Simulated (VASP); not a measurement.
Set up this calculation in VASP 6.6.1, as the native input.

```yaml
Task: single point
Functional: PBE
Potentials_or_basis: VASP PAW PBE potentials, release 64 (Y_sv)
Cutoff: 520 eV
k_mesh: 15 × 15 × 4
Occupations: methfessel-paxton, width 0.1 eV
Spin: no spin polarisation
Dipole_correction: no
Further_INCAR_settings: ALGO = Normal; EDIFF = 1e-06; NBANDS = 54
```

The structure of Y (an interface model) lies in POSCAR:

```
Y                                       
1.0
    3.6446646000      0.0000000000      0.0000000000
   -1.8223323000      3.1563721800      0.0000000000
    0.0000000000      0.0000000000     22.7589056200
  Y             
     8
Direct
     0.0000000000000000    0.0000000000000000    0.0004933323029496
     0.3333330000000032    0.6666669999999968    0.1250000000000000
     0.0000000000000000    0.0000000000000000    0.2495066676970503
     0.3333330000000032    0.6666669999999968    0.3750000000000000
     0.6666669999999968    0.3333330000000032    0.5004933323029496
     0.3333330000000032    0.6666669999999968    0.6250000000000000
     0.6666669999999968    0.3333330000000032    0.7495066676970504
     0.3333330000000032    0.6666669999999968    0.8750000000000000
```

The cell was built by a generator and needn't be a form met in nature.

The input as run:

INCAR

```
PREC = Accurate ; ENCUT = 520
EDIFF = 1E-6 ; ISMEAR = 1
SIGMA = 0.1 ; LREAL = False
LASPH = True ; NELM = 80
ALGO = Normal ; ISIF = 2
LWAVE = False ; LCHARG = True
GGA = PE ; LVHAR = True
NBANDS = 54 ; KPAR = 2
```

KPOINTS

```
Automatic mesh
0
Gamma
  15 15 4
```

Potentials or basis: VASP PAW PBE potentials, release 64 (Y_sv).

Launch:

```bash
$ cat potpaw_PBE.64/Y_sv/POTCAR > POTCAR
$ mpirun -np 2 vasp_std > vasp.out
```

Results of the run:

| Property | Result |
| --- | --- |
| Pressure | -0.2 GPa |
| Band gap on the k mesh | none (metal or under the smearing width) |

Run time: 9.5 min on 2 MPI ranks on Intel(R) Xeon(R) Platinum 8488C (Sapphire Rapids), on a shared host, peak memory 0.9 GiB a rank.
